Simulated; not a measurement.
Charge transition levels of an O vacancy in rocksalt CaO

Supercell of 63 atoms (a = 9.535 Å, b = 9.535 Å, c = 9.535 Å, α = 90.00°, β = 90.00°, γ = 90.00°), the single k point (¼, ¼, ¼) without its symmetry partners, the program with PAW and plane waves, without spin–orbit coupling. Each charge state was relaxed with PBEsol; other functionals are single points on PBEsol atoms; where several starts ran, each row takes the lowest. The valence top and gap of the host come from its small cell on a dense mesh, with the band extrema sought between the mesh points, lined up by the mean potential. Energies hold the monopole and alignment terms (assumed dielectric constant 11.9) and put the Fermi level at the host's valence top.

PBEsol (host gap 3.54 eV):

| charge | energy less that of q = +2 (eV) | moment (μB) | nearest atoms to the placed atom or the middle of the vacant sites (Å) |
| --- | --- | --- | --- |
| +2 | 0.000 | 0.0 | Ca 2.56, Ca 2.57, Ca 2.57, Ca 2.57, Ca 2.57, Ca 2.57 |
| +1 | 1.403 | 1.0 | Ca 2.49, Ca 2.49, Ca 2.49, Ca 2.50, Ca 2.50, Ca 2.50 |
| 0 | 4.349 | 0.0 | Ca 2.43, Ca 2.43, Ca 2.43, Ca 2.44, Ca 2.44, Ca 2.44 |
| −1* | 8.530 | 1.0 | Ca 2.43, Ca 2.43, Ca 2.44, Ca 2.44, Ca 2.44, Ca 2.44 |

(1) Where do the PBEsol transition levels lie? A level (q/q′) is [E(q′) − E(q)]/(q − q′).

HSE06 (host gap 5.31 eV):

| charge | energy less that of q = +2 (eV) | moment (μB) | nearest atoms to the placed atom or the middle of the vacant sites (Å) |
| --- | --- | --- | --- |
| +2 | 0.000 | 0 (no spin) | Ca 2.56, Ca 2.57, Ca 2.57, Ca 2.57, Ca 2.57, Ca 2.57 |
| +1 | 2.220 | 1.0 | Ca 2.49, Ca 2.49, Ca 2.49, Ca 2.50, Ca 2.50, Ca 2.50 |
| 0 | 6.194 | 0 (no spin) | Ca 2.43, Ca 2.43, Ca 2.43, Ca 2.44, Ca 2.44, Ca 2.44 |

(2) Where do the HSE06 transition levels lie? A level (q/q′) is [E(q′) − E(q)]/(q − q′).

(3) By HSE06 the formation energies against the elements at the valence top are 0.76 eV (q = +2), 2.98 eV (q = +1), 6.95 eV (q = 0). Which of these states is stable with the Fermi level 2.65 eV above the valence top?

* the charge sits partly or wholly in a band of the host, so this cell can't place a level with this state, and a match or miss with it says little.

A level within a few tenths of an eV of an edge may be shallow, or near the edge only because that functional's gap is too small. A cell of this size at one k point can't place a shallow carrier.

Semilocal functionals tend to spread a hole or an electron that a hybrid traps, and a hybrid on PBEsol atoms lacks the distortion that traps it.

The alignment term reaches 0.37 eV here, and the levels are uncertain by a good part of that.

By PBEsol the host's top filled band at this k point lies 0.22 eV below the valence top and its lowest empty band 0.53 eV above the conduction edge. A charge in those bands shifts the levels by as much, and the point-charge term doesn't apply to it.

A level outside the gap means that one of its two charge states isn't stable for a Fermi level in the gap, in this cell.

Results:

(1) Among the charges computed, from the valence top: (+2/+1) at 1.40 eV; (+1/0) at 2.95 eV; (0/−1) at 4.18 eV (with a starred state), above the gap.

(2) Among the charges computed, from the valence top: (+2/+1) at 2.22 eV; (+1/0) at 3.97 eV.

(3) E(q) + q·E_F gives 6.06 eV (q = +2), 5.63 eV (q = +1), 6.95 eV (q = 0), so q = +1.

The oxygen vacancy is a deep donor in both functionals, with a Fermi-level window in which the singly charged centre is the most stable of the charge states computed. Its electrons occupy an s-like cavity state, held by the electrostatic potential of the missing anion and the surrounding Ca ions. Removing them exposes the vacancy's positive charge and drives the cations outward, from about 2.43 Å in the neutral state to 2.57 Å at q = +2. This relaxation favours ionisation, but the repulsion between two electrons sharing the cavity outweighs it, so the levels keep the positive-U order. The unpaired electron at q = +1 fits the paramagnetic F⁺ centre known in alkaline-earth oxides.

HSE06 places both levels higher above the valence top, probably in large part because it lowers the oxygen 2p band edge. Its gap of 5.31 eV is still well below the measured one, likely because its fraction of exact exchange is too small for so weakly screening an oxide. The depth of the levels below the conduction band is therefore less secure than their order.

Wall-clock times: PBEsol single point (5 runs), 0.4 to 25 s each on 7 to 8 threads, plus one NVIDIA GB300 GPU for one of the runs; PBEsol relaxation (4 runs, 63 atoms), 3.1 to 5.7 s each on one NVIDIA GB200 or GB300 GPU, with 8 threads; HSE06 single point (8 runs), 3.9 s to 11 min each on 7 to 8 threads, plus one NVIDIA GB200 or GB300 GPU for 2 of the runs. They ran on 7 to 8 threads of Arm Neoverse V2 (where recorded), plus one NVIDIA GB200 or GB300 GPU for 7 of the runs. Launch command of the longest: `dft run in.yaml --threads 7 --pin off --max-ram 13300MiB --runs-dir r --events-out ev --progress --plain`. Each time covers all that its run computed. Some machines were shared with other jobs. The program was a development build.
